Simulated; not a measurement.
LiBr: strain and displacement

```yaml
crystal:
  lattice:
    - [0.00000, 2.75479, 2.75479]
    - [2.75479, 0.00000, 2.75479]
    - [2.75479, 2.75479, 0.00000]
  atoms:
    - { symbol: Li, position: [0.00000, 0.00000, 0.00000] }
    - { symbol: Br, position: [0.50000, 0.50000, 0.50000] }
```

Atom numbers follow the list: Li1, Br2.

The cell was built from the rocksalt type and relaxed in the same program, and has space group Fm-3m; it needn't be a known or the stable phase.

All numbers below come from DFT, PBE, all-electron LAPW, scalar-relativistic.

Numerical set-up: a Γ-centred 12×12×12 k mesh, Fermi–Dirac smearing of 0.08 eV, basis error target 1 meV/atom, no spin polarisation.

The unchanged cell is at 0.02 GPa, so energy changes include a term −P ΔV where the volume moves.

Semilocal functionals give too small gaps.

x, y and z are the Cartesian axes of the cell as listed; fractional coordinates follow a strain, and an engineering shear is twice the off-diagonal strain component.

**Question.** With this change (z strained by +1.5 % at fixed volume), what becomes of the energy and stress and gap?

**Answer.** Energy change under 1 meV/atom; stress change (xx, yy, zz, yz, xz, xy) 0.20, 0.20, -0.33, 0.00, 0.00, 0.00 GPa, compression positive; gap on the k mesh 4.91 → 4.88 eV.

With equal xy, yz and zx engineering shear strains of -4 %: energy change +6 meV/atom; stress change (xx, yy, zz, yz, xz, xy) 0.06, 0.06, 0.06, 0.72, 0.72, 0.72 GPa, compression positive; gap on the k mesh 4.91 → 4.67 eV.

With atom 2 (Br) moved by (0.0300, 0.0000, 0.0000) Å: energy change under 1 meV/atom; stress change (xx, yy, zz, yz, xz, xy) 0.02, 0.00, 0.00, 0.00, 0.00, 0.00 GPa, compression positive; change of the force on Br2 (-0.014, 0.000, 0.000) eV/Å; gap on the k mesh 4.91 → 4.91 eV.

Time and hardware: 4 timed runs behind this (inputs of 2 atoms) needed 7 to 18 s of wall time each, on one thread (processor not recorded). The program was a development build.
